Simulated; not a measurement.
C interstitial in La3Tl

Computed with a plane-wave PAW code (scalar-relativistic, PAW set soft_2): PBEsol, no spin polarisation, 420 eV cutoff, k-mesh 2×2×2 shifted by half a step.

The relaxed host crystal (Kohn–Sham gap 0.07 eV on this mesh):

```
La Tl
1.0
     4.96763    0.00000    0.00000
     0.00000    4.96763    0.00000
     0.00000    0.00000    4.96763
La Tl
3 1
Direct
  0.00000 0.50000 0.50000
  0.50000 0.50000 0.00000
  0.50000 0.00000 0.50000
  0.00000 0.00000 0.00000
```

Supercell of 32 atoms, rows of the matrix [[0,-2,0],[2,0,0],[0,0,2]] times the cell vectors; C interstitial at (0.500, 0.500, 0.500) in fractions of the cell above. Atoms are relaxed at the host's cell, from a start shaken by 0.05 Å near the defect.

Problem. How does the lattice relax around the defect?

Solution. Distances from the added C (Å), by shell of the perfect crystal:

```
shell  perfect crystal  relaxed, charge 0
 6 La             2.48               2.50
 8 Tl             4.30               4.31
```

```
charge  gap of the cell on the mesh (eV)
     0                              0.08
```

Formation energy of the neutral defect: -0.59 eV, taking atoms from and to the elements' standard states (no corrections for gases), so it belongs to those chemical potentials alone.

A negative value doesn't mean that the atoms enter by themselves: with the elements as reservoirs, compounds of them would form first.

Relaxed cell at charge 0:

```
La3Tl C_i charge 0
1.0
     0.0000   -9.9353    0.0000
     9.9353    0.0000    0.0000
     0.0000    0.0000    9.9353
La Tl C
24 8 1
Direct
  0.2505 0.0007 0.2501
  0.2506 0.0067 0.7500
  0.7505 0.9985 0.2500
  0.7504 0.0004 0.7501
  0.2505 0.5003 0.2500
  0.2506 0.4944 0.7500
  0.7506 0.5025 0.2500
  0.7506 0.5006 0.7498
  0.2506 0.2505 0.9999
  0.2506 0.2505 0.5002
  0.7506 0.2505 0.9981
  0.7506 0.2506 0.5020
  0.2507 0.7504 0.0066
  0.2505 0.7505 0.4935
  0.7505 0.7505 0.9998
  0.7506 0.7504 0.5004
  0.4984 0.2506 0.2501
  0.5010 0.2505 0.7502
  0.0027 0.2505 0.2500
  0.0002 0.2506 0.7502
  0.5011 0.7506 0.2501
  0.5061 0.7507 0.7501
  0.0001 0.7506 0.2501
  0.9950 0.7504 0.7501
  0.0011 0.5009 0.5005
  0.0010 0.5010 0.9996
  0.5001 0.5010 0.5005
  0.5001 0.5010 0.9996
  0.0010 0.0001 0.5005
  0.0010 0.0000 0.9996
  0.5001 0.0001 0.5005
  0.5001 0.0001 0.9997
  0.7505 0.2505 0.2501
```

Caveats: small supercell, so energies and levels can be off by tenths of an eV; one random start near the defect, so other minima are possible.

Carbon fits into the La6 octahedron with little strain: the six La neighbours move out only slightly, from 2.48 to 2.50 Å, and the Tl shell hardly responds. This is the site carbon fills in the antiperovskite carbides of the rare earths. The negative formation energy probably reflects polar La–C bonding, in which C 2p states mix with La 5d states and draw charge from the electropositive metal, at small elastic cost.

The relaxation doesn't simply fade with distance, however. In the relaxed coordinates some La atoms outside the first shell move further than the six neighbours, towards the centres of empty octahedra, so the shell table alone understates the distortion.

The gaps of 0.07 and 0.08 eV disagree with the metallic character expected of La3Tl, and most likely arise because the sparse mesh misses the band crossings at the Fermi level. Their near equality therefore doesn't show that carbon is electronically inactive, and offers no basis for assigning it donor or acceptor behaviour.

Wall time of the runs, where recorded: PBEsol cell relaxation (4 atoms), 3.3 s; PBEsol single point (32 atoms), 4.1 s; PBEsol relaxation (33 atoms), 1.9 min. They ran on 8 threads of Arm Neoverse V2. Launch command: `dft run input.yaml --threads 8 --pin off --max-ram 14336MiB --backend cpu --events-out ev --progress --plain --runs-dir out`. This isn't a like-for-like benchmark. The machines were shared with other jobs. The program was a development build.
